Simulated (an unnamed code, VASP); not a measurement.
# Two plane-wave programs on Si

Contents of INCAR:

```
PREC = Accurate
ENCUT = 520
EDIFF = 1E-8
ISMEAR = -1
SIGMA = 0.05
LREAL = Auto
LASPH = T
NELM = 60
ALGO = Fast
ISIF = 2
LWAVE = F
LCHARG = F
GGA = PE
LEFG = T
NBANDS = 96
```

File KPOINTS:

```
Automatic mesh
0
Gamma
  4 4 3
```

POSCAR

```
Si
1.0
    7.3319999999      0.0000000000      0.0000000000
   -3.6660000000      6.3496982605      0.0000000000
    0.0000000000      0.0000000000      8.3040000000
Si
36
Direct
    0.1111111111      0.2222222222      0.1250000000
    0.1111111111      0.2222222222      0.6250000000
    0.1111111111      0.5555555556      0.1250000000
    0.1111111111      0.5555555556      0.6250000000
    0.1111111111      0.8888888889      0.1250000000
    0.1111111111      0.8888888889      0.6250000000
    0.4444444444      0.2222222222      0.1250000000
    0.4444444444      0.2222222222      0.6250000000
    0.4444444444      0.5555555556      0.1250000000
    0.4444444444      0.5555555556      0.6250000000
    0.4444444444      0.8888888889      0.1250000000
    0.4444444444      0.8888888889      0.6250000000
    0.7777777778      0.2222222222      0.1250000000
    0.7777777778      0.2222222222      0.6250000000
    0.7777777778      0.5555555556      0.1250000000
    0.7777777778      0.5555555556      0.6250000000
    0.7777777778      0.8888888889      0.1250000000
    0.7777777778      0.8888888889      0.6250000000
    0.2222222222      0.1111111111      0.3750000000
    0.2222222222      0.1111111111      0.8750000000
    0.2222222222      0.4444444444      0.3750000000
    0.2222222222      0.4444444444      0.8750000000
    0.2222222222      0.7777777778      0.3750000000
    0.2222222222      0.7777777778      0.8750000000
    0.5555555556      0.1111111111      0.3750000000
    0.5555555556      0.1111111111      0.8750000000
    0.5555555556      0.4444444444      0.3750000000
    0.5555555556      0.4444444444      0.8750000000
    0.5555555556      0.7777777778      0.3750000000
    0.5555555556      0.7777777778      0.8750000000
    0.8888888889      0.1111111111      0.3750000000
    0.8888888889      0.1111111111      0.8750000000
    0.8888888889      0.4444444444      0.3750000000
    0.8888888889      0.4444444444      0.8750000000
    0.8888888889      0.7777777778      0.3750000000
    0.8888888889      0.7777777778      0.8750000000
```

Input for the unnamed code:

```yaml
crystal:
  lattice:
    - [7.3319999999, 0.0, 0.0]
    - [-3.666, 6.3496982605, 0.0]
    - [0.0, 0.0, 8.304]
  atoms:
    - { symbol: Si, position: [0.1111111111, 0.2222222222, 0.125] }
    - { symbol: Si, position: [0.1111111111, 0.2222222222, 0.625] }
    - { symbol: Si, position: [0.1111111111, 0.5555555556, 0.125] }
    - { symbol: Si, position: [0.1111111111, 0.5555555556, 0.625] }
    - { symbol: Si, position: [0.1111111111, 0.8888888889, 0.125] }
    - { symbol: Si, position: [0.1111111111, 0.8888888889, 0.625] }
    - { symbol: Si, position: [0.4444444444, 0.2222222222, 0.125] }
    - { symbol: Si, position: [0.4444444444, 0.2222222222, 0.625] }
    - { symbol: Si, position: [0.4444444444, 0.5555555556, 0.125] }
    - { symbol: Si, position: [0.4444444444, 0.5555555556, 0.625] }
    - { symbol: Si, position: [0.4444444444, 0.8888888889, 0.125] }
    - { symbol: Si, position: [0.4444444444, 0.8888888889, 0.625] }
    - { symbol: Si, position: [0.7777777778, 0.2222222222, 0.125] }
    - { symbol: Si, position: [0.7777777778, 0.2222222222, 0.625] }
    - { symbol: Si, position: [0.7777777778, 0.5555555556, 0.125] }
    - { symbol: Si, position: [0.7777777778, 0.5555555556, 0.625] }
    - { symbol: Si, position: [0.7777777778, 0.8888888889, 0.125] }
    - { symbol: Si, position: [0.7777777778, 0.8888888889, 0.625] }
    - { symbol: Si, position: [0.2222222222, 0.1111111111, 0.375] }
    - { symbol: Si, position: [0.2222222222, 0.1111111111, 0.875] }
    - { symbol: Si, position: [0.2222222222, 0.4444444444, 0.375] }
    - { symbol: Si, position: [0.2222222222, 0.4444444444, 0.875] }
    - { symbol: Si, position: [0.2222222222, 0.7777777778, 0.375] }
    - { symbol: Si, position: [0.2222222222, 0.7777777778, 0.875] }
    - { symbol: Si, position: [0.5555555556, 0.1111111111, 0.375] }
    - { symbol: Si, position: [0.5555555556, 0.1111111111, 0.875] }
    - { symbol: Si, position: [0.5555555556, 0.4444444444, 0.375] }
    - { symbol: Si, position: [0.5555555556, 0.4444444444, 0.875] }
    - { symbol: Si, position: [0.5555555556, 0.7777777778, 0.375] }
    - { symbol: Si, position: [0.5555555556, 0.7777777778, 0.875] }
    - { symbol: Si, position: [0.8888888889, 0.1111111111, 0.375] }
    - { symbol: Si, position: [0.8888888889, 0.1111111111, 0.875] }
    - { symbol: Si, position: [0.8888888889, 0.4444444444, 0.375] }
    - { symbol: Si, position: [0.8888888889, 0.4444444444, 0.875] }
    - { symbol: Si, position: [0.8888888889, 0.7777777778, 0.375] }
    - { symbol: Si, position: [0.8888888889, 0.7777777778, 0.875] }
kpoints:
  mp_grid: { grid: [4, 4, 3] }
scf:
  occupations: { method: fermi_dirac, width: 0.05 }
hamiltonian:
  xc: pbe
  pseudopotentials: { kind: paw }
output:
  forces: true
  efg: { contact_densities: true }
  core_levels: { shells: { Si: "2p" }, counted_from: fermi_level, add_spin: always }
```

Alike in both runs: task electric field gradients; functional PBE; k mesh 4 × 4 × 3; occupations fermi-dirac, width 0.05 eV; no spin polarisation.

|  | VASP | unnamed code |
| --- | --- | --- |
| version | VASP 6.6.1 | unnamed code |
| potentials or method | VASP PAW PBE potentials, release 64 (Si) | plane-wave PAW, scalar-relativistic |
| plane-wave cutoff (eV) | 520 | 420 |
| valence electrons in the cell | 144 | 144 |

```tsv
	VASP	unnamed code	unnamed code less VASP
Vzz of the field gradient on the site that differs most (V/Å²)	7.1	7.1	-0.02
```

The functional is the same, so the differences come from potentials, cutoffs and numerics.

Run times:

|  | unnamed code | VASP |
| --- | --- | --- |
| wall time | 53 s | not given |
| run on | 1 thread | 1 core |
| processor | Intel Xeon 6975P-C (Granite Rapids) | Intel Xeon Platinum 8488C (Sapphire Rapids) |
| launch command | `dft run input.yaml --threads 1 --pin off --max-ram 2560MiB --backend cpu --events-out ev --progress --plain --runs-dir out` | `mpirun -np 1 vasp_std > vasp.out` |

Each time is that of a single run on a shared host, so it is rough. A run may also have computed things that aren't shown. The unnamed code was a development build.
